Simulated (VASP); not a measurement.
## A VASP study of InAs (r2SCAN): structure first, properties next

What structure does InAs take at this level, and what are its properties? The steps: full relaxation (r2SCAN), second relaxation, single point with fields (r2SCAN), band structure (r2SCAN), density of states (r2SCAN), vibrations at Γ (r2SCAN) and band structure (r2SCAN), changed input. Left out of this account: 1 further run (core levels: core levels are not valid at this level). The start is a cell from a database of measured crystal structures.

Calculated with VASP 6.6.1; r2SCAN; plane waves and PAW (In_d, As).

The database entry behind the starting cell differs from later determinations by our own check (about 0.4 % short), so it need not match the best structure at ambient conditions.

**1. Set-up**

Before any relaxation, the start is as follows. It takes space group F-43m (No. 216, cubic). Conventional cell: a = 6.036 Å, b = 6.036 Å, c = 6.036 Å, α = 90.00°, β = 90.00°, γ = 90.00°. In has 4 As at 2.61 Å nearest. Nearest to As lie 4 In at 2.61 Å. Farther neighbours are not listed.

Structure file:

```
In As
1.0
     0.00000    3.01800    3.01800
     3.01800    0.00000    3.01800
     3.01800    3.01800    0.00000
In As
1 1
Direct
  0.00000 0.00000 0.00000
  0.25000 0.25000 0.25000
```

**2. Full relaxation (r2SCAN)**

Properties are meant for the cell that this level of theory prefers, so cell and atoms are relaxed first (ISIF = 3) until forces and stress are small; EDIFFG sets the threshold. r2SCAN adds the kinetic-energy density, costs more than a GGA and is run with LASPH.

Contents of INCAR:

```
SYSTEM = InAs
PREC = Accurate
ENCUT = 400
EDIFF = 1E-06
NELM = 100
ISMEAR = 0
SIGMA = 0.05
LREAL = .FALSE.
ALGO = Normal
METAGGA = R2SCAN
LASPH = .TRUE.
NBANDS = 15
LORBIT = 11
LWAVE = .FALSE.
LCHARG = .FALSE.
KPAR = 2
IBRION = 2
NSW = 60
ISIF = 3
EDIFFG = -0.01
```

Contents of POSCAR:

```
InAs
1.0
    0.0000000000      3.0180000000      3.0180000000
    3.0180000000      0.0000000000      3.0180000000
    3.0180000000      3.0180000000      0.0000000000
In As
1 1
Direct
    0.0000000000      0.0000000000      0.0000000000
    0.2500000000      0.2500000000      0.2500000000
```

Contents of KPOINTS:

```
Automatic mesh
0
Gamma
6 6 6
0 0 0
```

PAW data sets: In_d and As (PBE family, release 64).

On the command line:

```sh
$ mpirun -np 2 vasp_std
```

The log of the run:

```text
[banner, memory and clock lines left out]
running    2 mpi-ranks, on    1 nodes
 distrk:  each k-point on    1 cores,    2 groups
 distr:  one band on    1 cores,    1 groups

 POSCAR found type information on POSCAR InAs
 POSCAR found :  2 types and       2 ions
|                                                                             |
|               ----> ADVICE to this user running VASP <----                  |
|                                                                             |
|     You enforced a specific xc type in the INCAR file but a different       |
|     [... a line on the potential file left out ...]
|     I HOPE YOU KNOW WHAT YOU ARE DOING!                                     |
|                                                                             |

 LDA part: xc-table for (None), standard interpolation
 POSCAR, INCAR and KPOINTS ok, starting setup
 FFT: planning ... GRIDC
 FFT: planning ... GRID_SOFT
 FFT: planning ... GRID
 WAVECAR not read
 entering main loop
       N       E                     dE             d eps       ncg     rms          rms(c)
DAV:   1     0.741123472932E+02    0.74112E+02   -0.73642E+03   487   0.110E+03
DAV:   2    -0.344333131569E+02   -0.10855E+03   -0.10477E+03   529   0.280E+02
DAV:   3    -0.412369049737E+02   -0.68036E+01   -0.67810E+01   606   0.747E+01
DAV:   4    -0.414139404292E+02   -0.17704E+00   -0.17701E+00   613   0.134E+01
DAV:   5    -0.414208449996E+02   -0.69046E-02   -0.69045E-02   697   0.206E+00    0.628E+00
DAV:   6    -0.380396709883E+02    0.33812E+01   -0.15500E+00   585   0.288E+01    0.306E+00
DAV:   7    -0.380206770307E+02    0.18994E-01   -0.23140E-01   529   0.375E+00    0.183E+00
DAV:   8    -0.380281367234E+02   -0.74597E-02   -0.19220E-02   634   0.121E+00    0.711E-01
DAV:   9    -0.380293216081E+02   -0.11849E-02   -0.16796E-03   597   0.350E-01    0.148E-01
DAV:  10    -0.380293599878E+02   -0.38380E-04   -0.26361E-04   655   0.160E-01    0.143E-01
DAV:  11    -0.380294133913E+02   -0.53404E-04   -0.54893E-05   545   0.636E-02    0.302E-02
DAV:  12    -0.380293850243E+02    0.28367E-04   -0.57901E-05   592   0.840E-02    0.430E-02
DAV:  13    -0.380293846629E+02    0.36144E-06   -0.72491E-06   599   0.153E-02
   1 F= -.38029385E+02 E0= -.38029385E+02  d E =-.380294E+02
 curvature:   0.00 expect dE= 0.000E+00 dE for cont linesearch  0.000E+00
 trial: gam= 0.00000 g(F)=  0.261E-43 g(S)=  0.432E-01 ort = 0.000E+00 (trialstep = 0.100E+01)
 search vector abs. value=  0.432E-01
 bond charge predicted
       N       E                     dE             d eps       ncg     rms          rms(c)
DAV:   1    -0.384896269530E+02   -0.46024E+00   -0.12177E+01   606   0.734E+01    0.453E+00
DAV:   2    -0.381069743040E+02    0.38265E+00   -0.73784E-01   592   0.184E+01    0.166E+00
DAV:   3    -0.380402334120E+02    0.66741E-01   -0.20508E-01   613   0.967E+00    0.123E+00
DAV:   4    -0.380408559294E+02   -0.62252E-03   -0.98363E-03   529   0.863E-01    0.122E+00
DAV:   5    -0.380401515355E+02    0.70439E-03   -0.64317E-04   742   0.185E-01    0.149E+00
DAV:   6    -0.380428389530E+02   -0.26874E-02   -0.18689E-02   508   0.135E+00    0.117E+00
DAV:   7    -0.380476135748E+02   -0.47746E-02   -0.11942E-02   727   0.951E-01    0.130E+00
DAV:   8    -0.380483381027E+02   -0.72453E-03   -0.30813E-01   619   0.498E+00    0.131E+00
DAV:   9    -0.380449512313E+02    0.33869E-02   -0.19554E-02   522   0.101E+00    0.126E+00
DAV:  10    -0.380385107589E+02    0.64405E-02   -0.14700E-01   637   0.334E+00    0.680E-01
DAV:  11    -0.380386608139E+02   -0.15006E-03   -0.13141E-02   610   0.107E+00    0.391E-01
DAV:  12    -0.380389941040E+02   -0.33329E-03   -0.23683E-03   593   0.326E-01    0.384E-01
DAV:  13    -0.380382512776E+02    0.74283E-03   -0.23317E-03   614   0.420E-01    0.223E-01
DAV:  14    -0.380383445297E+02   -0.93252E-04   -0.28351E-04   620   0.134E-01    0.164E-01
DAV:  15    -0.380383716310E+02   -0.27101E-04   -0.92282E-06   719   0.283E-02    0.132E-01
DAV:  16    -0.380383276896E+02    0.43941E-04   -0.30156E-04   589   0.156E-01    0.554E-02
DAV:  17    -0.380383390497E+02   -0.11360E-04   -0.43852E-05   669   0.528E-02    0.394E-02
DAV:  18    -0.380383395013E+02   -0.45158E-06   -0.13042E-05   636   0.318E-02    0.188E-02
DAV:  19    -0.380383394825E+02    0.18804E-07   -0.49706E-06   665   0.191E-02
   2 F= -.38038339E+02 E0= -.38038141E+02  d E =-.895482E-02
 trial-energy change:   -0.008955  1 .order   -0.010970   -0.043233    0.021294
 step:   0.6261(harm=  0.6700)  dis= 0.00000  next Energy=   -38.042425 (dE=-0.130E-01)
 bond charge predicted
       N       E                     dE             d eps       ncg     rms          rms(c)
DAV:   1    -0.381069525107E+02   -0.68613E-01   -0.15847E+00   613   0.242E+01    0.186E+00
DAV:   2    -0.380509306905E+02    0.56022E-01   -0.11308E-01   592   0.812E+00    0.587E-01
DAV:   3    -0.380425540206E+02    0.83767E-02   -0.23036E-02   613   0.341E+00    0.497E-01
DAV:   4    -0.380426164083E+02   -0.62388E-04   -0.10432E-03   508   0.288E-01    0.489E-01
DAV:   5    -0.380424941676E+02    0.12224E-03   -0.60472E-05   787   0.554E-02    0.551E-01
DAV:   6    -0.380437198006E+02   -0.12256E-02   -0.41518E-03   659   0.582E-01    0.473E-01
DAV:   7    -0.380421901855E+02    0.15296E-02   -0.52408E-03   605   0.611E-01    0.437E-01
DAV:   8    -0.380457505339E+02   -0.35603E-02   -0.23478E-02   604   0.122E+00    0.815E-01
DAV:   9    -0.380431061242E+02    0.26444E-02   -0.24109E-03   620   0.402E-01    0.641E-01
DAV:  10    -0.380430557200E+02    0.50404E-04   -0.29423E-04   635   0.111E-01    0.592E-01
DAV:  11    -0.380427246368E+02    0.33108E-03   -0.73755E-04   680   0.248E-01    0.410E-01
DAV:  12    -0.380423400300E+02    0.38461E-03   -0.14476E-03   687   0.323E-01    0.240E-01
DAV:  13    -0.380423819807E+02   -0.41951E-04   -0.19735E-04   724   0.104E-01    0.190E-01
DAV:  14    -0.380423376488E+02    0.44332E-04   -0.11314E-04   665   0.890E-02    0.137E-01
DAV:  15    -0.380423064953E+02    0.31153E-04   -0.28503E-04   679   0.145E-01    0.554E-02
DAV:  16    -0.380423158233E+02   -0.93280E-05   -0.34027E-05   731   0.457E-02    0.326E-02
DAV:  17    -0.380423166189E+02   -0.79561E-06   -0.14085E-06   434   0.106E-02
   3 F= -.38042317E+02 E0= -.38042211E+02  d E =-.129320E-01
 curvature:  -0.33 expect dE=-0.655E-06 dE for cont linesearch -0.655E-06
 trial: gam= 0.00000 g(F)=  0.179E-43 g(S)=  0.199E-05 ort =-0.293E-03 (trialstep = 0.925E+00)
 search vector abs. value=  0.199E-05
 reached required accuracy - stopping structural energy minimisation
```

Run time: 81 s. Hardware: 2 MPI ranks of Intel Xeon Platinum 8259CL at 2.50GHz (Skylake/Cascade Lake), shared host; peak memory 0.31 GiB.

The logs omit lines about the potential files and the build; timing stands in the text.

From OUTCAR (step 2):

```text
ion  position               nearest neighbor table
   1  0.000  0.000  0.000-   2 2.61   2 2.61   2 2.61   2 2.61
   2  0.250  0.250  0.250-   1 2.61   1 2.61   1 2.61   1 2.61

  LATTYP: Found a face centered cubic cell.
 ALAT       =     6.0360000000

 Subroutine GETGRP returns: Found 24 space group operations
 (whereof 24 operations were pure point group operations)

The static configuration has the point symmetry T_d .

 Found     16 irreducible k-points:

   k-points           NKPTS =     16   k-points in BZ     NKDIM =     16   number of bands    NBANDS=     15

   dimension x,y,z NGX =    28 NGY =   28 NGZ =   28
   dimension x,y,z NGXF=    56 NGYF=   56 NGZF=   56

   ENCUT  =  400.0 eV  29.40 Ry    5.42 a.u.   6.96  6.96  6.96*2*pi/ulx,y,z

   NELECT =      18.0000    total number of electrons

 k-points in reciprocal lattice and weights: Automatic mesh
   0.00000000  0.00000000  0.00000000       0.005
   0.16666667  0.00000000  0.00000000       0.037
   0.33333333  0.00000000  0.00000000       0.037
   0.50000000  0.00000000  0.00000000       0.019
   0.16666667  0.16666667  0.00000000       0.028
   0.33333333  0.16666667  0.00000000       0.111
   0.50000000  0.16666667  0.00000000       0.111
  -0.33333333  0.16666667  0.00000000       0.111
  -0.16666667  0.16666667  0.00000000       0.056
[...]
-0.33333333  0.33333333  0.16666667       0.111
  -0.33333333  0.50000000  0.16666667       0.056

 average (electrostatic) potential at core
       1-102.4643       2 -54.4048

 E-fermi :   4.0383

 k-point     1 :       0.0000    0.0000    0.0000
  band No.  band energies     occupation
    ...
      5     -10.6807      2.00000
      6      -8.1246      2.00000
      7       3.9843      1.87333
      8       3.9843      1.87329
      9       3.9843      1.87329
     10       4.0693      0.38009
     11       8.2379      0.00000
     12       8.2380      0.00000
     13       8.2380      0.00000
     14      11.9358      0.00000
    ...

 k-point     2 :       0.1667    0.0000    0.0000
  band No.  band energies     occupation
    ...
      5     -10.6807      2.00000
      6      -7.8423      2.00000
      7       1.5474      2.00000
      8       3.6799      2.00000
      9       3.6799      2.00000
     10       5.4836      0.00000
     11       8.6238      0.00000
     12       8.6794      0.00000
     13       8.6794      0.00000
     14      13.0264      0.00000
    ...

 k-point     3 :       0.3333    0.0000    0.0000
  band No.  band energies     occupation
    ...
      5     -10.6773      2.00000
      6      -7.1455      2.00000
      7      -0.7168      2.00000
      8       3.2065      2.00000
      9       3.2065      2.00000
     10       5.3849      0.00000
     11       9.0470      0.00000
     12       9.0470      0.00000
     13      10.4778      0.00000
     14      12.6105      0.00000
    ...

  Total       -0.0052432     -0.0052432     -0.0052432      0.0000000      0.0000000     -0.0000000
  in kB       -0.1475690     -0.1475690     -0.1475690      0.0000000      0.0000000     -0.0000000
  external PRESSURE =      -0.1475690 kB  Pullay stress =       0.0000000 kB

  energy-cutoff  :      400.00
  volume of cell :       56.93
      direct lattice vectors                 reciprocal lattice vectors
     0.000000000  3.053232421  3.053232421    -0.163760871  0.163760871  0.163760871
     3.053232421 -0.000000000  3.053232421     0.163760871 -0.163760871  0.163760871
     3.053232421  3.053232421 -0.000000000     0.163760871  0.163760871 -0.163760871

 POSITION                                       TOTAL-FORCE (eV/Angst)
 -----------------------------------------------------------------------------------
      0.00000      0.00000      0.00000        -0.000000      0.000000     -0.000000
      1.52662      1.52662      1.52662         0.000000     -0.000000      0.000000
 -----------------------------------------------------------------------------------
    total drift:                                0.000014      0.000014      0.000015

  FREE ENERGIE OF THE ION-ELECTRON SYSTEM (eV)
  ---------------------------------------------------
  free  energy   TOTEN  =       -38.0423166189 eV

  energy  without entropy=      -38.0421057143  energy(sigma->0) =      -38.04221117

 reached required accuracy - stopping structural energy minimisation

 total charge
# of ion       s       p       d       tot
------------------------------------------
    1        0.831   0.736   9.888  11.455
    2        1.213   1.603   0.021   2.836
--------------------------------------------------
tot          2.044   2.339   9.909  14.291

[... 3 further parts left out ...]
```

The gap is read on the k-mesh alone, so it is an upper bound where the band edges lie off the mesh. The gap is under twice the smearing width, so the edge states are partly filled and the run can't tell a small gap from a semimetal. The PAW data sets were made with PBE, which is usual practice but a small mismatch for other functionals. The run keeps the 24 symmetry operations of its start, so it cannot find a distortion of lower symmetry.

Step by step:

| step | energy less that of the first step (eV) | largest force (eV/Å) | pressure (GPa) | volume (Å³) |
| --- | --- | --- | --- | --- |
| 1 | 0.0000 | 0.0000 | 2.25 | 54.98 |
| 2 | -0.0090 | 0.0000 | -1.05 | 58.11 |
| 3 | -0.0129 | 0.0000 | -0.01 | 56.93 |

| conventional cell, symmetrised | before | after | change |
| --- | --- | --- | --- |
| a (Å) | 6.036 | 6.106 | +1.2 % |
| b (Å) | 6.036 | 6.106 | +1.2 % |
| c (Å) | 6.036 | 6.106 | +1.2 % |
| volume (Å³/atom) | 27.49 | 28.46 | +3.5 % |

Final coordinates:

```cif
data_structure
_symmetry_space_group_name_H-M 'P 1'
_symmetry_Int_Tables_number 1
_cell_length_a 4.3179
_cell_length_b 4.3179
_cell_length_c 4.3179
_cell_angle_alpha 60.000
_cell_angle_beta 60.000
_cell_angle_gamma 60.000
_cell_volume 56.93
loop_
_atom_site_label
_atom_site_type_symbol
_atom_site_fract_x
_atom_site_fract_y
_atom_site_fract_z
_atom_site_occupancy
In1 In 0.00000 0.00000 0.00000 1
As2 As 0.25000 0.25000 0.25000 1
```

This step gave:

| Property | Result |
| --- | --- |
| electrons | 18 |
| bands | 15 |
| irreducible k-points | 16 |
| symmetry operations | 24 |
| free energy (TOTEN) | -38.04 eV |
| energy at zero smearing | -38.04 eV |
| Fermi energy | 4.038 eV |
| pressure | -0.01476 GPa |
| metallic | no |
| valence top at k | 0, 0, 0 |
| conduction bottom at k | 0, 0, 0 |
| least direct gap at k | 0, 0, 0 |
| SCF cycles over all ionic steps | 49 |
| gap on the k-mesh | 0.08500 eV |
| least direct gap on the k-mesh | 0.08500 eV |

It ends with forces that vanish by symmetry and a pressure of -0.01 GPa. The volume lies +3.5 % from that of the database's start.

**3. Second relaxation**

A relaxation keeps the plane waves of the cell it began with, so it is repeated from the new cell, on a basis made for it.

INCAR is that of step 2.

Contents of POSCAR:

```
InAs
1.0
    0.0000000000      3.0532324213      3.0532324213
    3.0532324213      0.0000000000      3.0532324213
    3.0532324213      3.0532324213      0.0000000000
In As
1 1
Direct
    0.0000000000      0.0000000000      0.0000000000
    0.2500000000      0.2500000000      0.2500000000
```

KPOINTS is that of step 2.

On the command line:

```sh
$ mpirun -np 2 vasp_std
```

The log of the run:

```text
[banner, memory and clock lines left out]
running    2 mpi-ranks, on    1 nodes
 distrk:  each k-point on    1 cores,    2 groups
 distr:  one band on    1 cores,    1 groups

 POSCAR found type information on POSCAR InAs
 POSCAR found :  2 types and       2 ions
 [... a notice as in an earlier step ...]

 LDA part: xc-table for (None), standard interpolation
 POSCAR, INCAR and KPOINTS ok, starting setup
 FFT: planning ... GRIDC
 FFT: planning ... GRID_SOFT
 FFT: planning ... GRID
 WAVECAR not read
 entering main loop
       N       E                     dE             d eps       ncg     rms          rms(c)
DAV:   1     0.738989122937E+02    0.73899E+02   -0.73534E+03   487   0.112E+03
DAV:   2    -0.343355736937E+02   -0.10823E+03   -0.10404E+03   522   0.274E+02
DAV:   3    -0.412584210031E+02   -0.69228E+01   -0.68957E+01   613   0.761E+01
DAV:   4    -0.414390847013E+02   -0.18066E+00   -0.18061E+00   644   0.135E+01
DAV:   5    -0.414456714491E+02   -0.65867E-02   -0.65867E-02   696   0.199E+00    0.594E+00
DAV:   6    -0.380513724066E+02    0.33943E+01   -0.15562E+00   592   0.282E+01    0.292E+00
DAV:   7    -0.380340863257E+02    0.17286E-01   -0.22127E-01   557   0.371E+00    0.177E+00
DAV:   8    -0.380418920140E+02   -0.78057E-02   -0.18675E-02   641   0.123E+00    0.700E-01
DAV:   9    -0.380433015242E+02   -0.14095E-02   -0.18567E-03   661   0.350E-01    0.216E-01
DAV:  10    -0.380433307991E+02   -0.29275E-04   -0.17032E-04   649   0.132E-01    0.180E-01
DAV:  11    -0.380433590372E+02   -0.28238E-04   -0.10336E-04   564   0.165E-01    0.352E-02
DAV:  12    -0.380433555493E+02    0.34879E-05   -0.10281E-05   630   0.245E-02    0.337E-02
DAV:  13    -0.380433558502E+02   -0.30088E-06   -0.38317E-06   578   0.274E-02
   1 F= -.38043356E+02 E0= -.38043251E+02  d E =-.380434E+02
 curvature:   0.00 expect dE= 0.000E+00 dE for cont linesearch  0.000E+00
 trial: gam= 0.00000 g(F)=  0.234E-43 g(S)=  0.971E-05 ort = 0.000E+00 (trialstep = 0.100E+01)
 search vector abs. value=  0.971E-05
 reached required accuracy - stopping structural energy minimisation
```

It took 22 s on 2 MPI ranks; peak memory 0.3 GiB; 36 s of CPU time.

From OUTCAR (step 3):

```text
  LATTYP: Found a face centered cubic cell.
 ALAT       =     6.1064648426

The static configuration has the point symmetry T_d .

 Found     16 irreducible k-points:

   ENCUT  =  400.0 eV  29.40 Ry    5.42 a.u.   7.04  7.04  7.04*2*pi/ulx,y,z

   NELECT =      18.0000    total number of electrons

 E-fermi :   4.0395

 k-point     1 :       0.0000    0.0000    0.0000
  band No.  band energies     occupation
    ...
      5     -10.6831      2.00000
      6      -8.1230      2.00000
      7       3.9854      1.87357
      8       3.9854      1.87353
      9       3.9854      1.87353
     10       4.0705      0.37938
     11       8.2385      0.00000
     12       8.2386      0.00000
     13       8.2386      0.00000
     14      11.9354      0.00000
    ...

 k-point     2 :       0.1667    0.0000    0.0000
  band No.  band energies     occupation
    ...
      5     -10.6830      2.00000
      6      -7.8407      2.00000
      7       1.5485      2.00000
      8       3.6811      2.00000
      9       3.6811      2.00000
     10       5.4847      0.00000
     11       8.6246      0.00000
     12       8.6800      0.00000
     13       8.6800      0.00000
     14      13.0265      0.00000
    ...

  Total        0.0115836      0.0115836      0.0115836      0.0000000      0.0000000     -0.0000000
  in kB        0.3260211      0.3260211      0.3260211      0.0000000      0.0000000     -0.0000000
  external PRESSURE =       0.3260211 kB  Pullay stress =       0.0000000 kB

  energy-cutoff  :      400.00
  volume of cell :       56.93
      direct lattice vectors                 reciprocal lattice vectors
     0.000000000  3.053232421  3.053232421    -0.163760871  0.163760871  0.163760871
     3.053232421  0.000000000  3.053232421     0.163760871 -0.163760871  0.163760871
     3.053232421  3.053232421  0.000000000     0.163760871  0.163760871 -0.163760871

 POSITION                                       TOTAL-FORCE (eV/Angst)
 -----------------------------------------------------------------------------------
      0.00000      0.00000      0.00000        -0.000000      0.000000     -0.000000
      1.52662      1.52662      1.52662         0.000000     -0.000000      0.000000
 -----------------------------------------------------------------------------------
    total drift:                                0.000015      0.000015      0.000015

  FREE ENERGIE OF THE ION-ELECTRON SYSTEM (eV)
  ---------------------------------------------------
  free  energy   TOTEN  =       -38.0433558502 eV

  energy  without entropy=      -38.0431452240  energy(sigma->0) =      -38.04325054

 total charge
# of ion       s       p       d       tot
------------------------------------------
    1        0.831   0.736   9.888  11.455
    2        1.212   1.603   0.021   2.836
--------------------------------------------------
tot          2.044   2.339   9.909  14.291

[... 5 parts as in an earlier step ...]

[... 6 further parts left out ...]
```

Little changed from the start: no atom moved by 0.005 Å and no cell edge by 0.1 %.

This step gave:

| Quantity | Value |
| --- | --- |
| Fermi energy | 4.040 eV |
| pressure | 0.03260 GPa |
| SCF cycles over all ionic steps | 13 |
| gap on the k-mesh | 0.08510 eV |
| least direct gap on the k-mesh | 0.08510 eV |

It ends with forces that vanish by symmetry and a pressure of 0.03 GPa. The volume moved by under 0.01 %: the run met its threshold at the first step.

(Part 1 of 4 ends here.)

[Lines on the potential files, build, host, timing and source positions are cut from VASP's logs without a mark.]

[Logs are printed without paths, hosts, clocks, repeated set-up lines and the standing remarks that a program may print on its own settings, such as how far it seeks lower states.]

[Hosts, paths, dates, database ids (printed as entryN), source tags and the programs' standing remarks are cut or masked in the printed files.]

[A measured line is paired with the nearest computed mode of its activity, which favours agreement.]

[In band tables of VASP the shares of atoms and orbitals are scaled to a sum of 1 inside the atoms' spheres.]
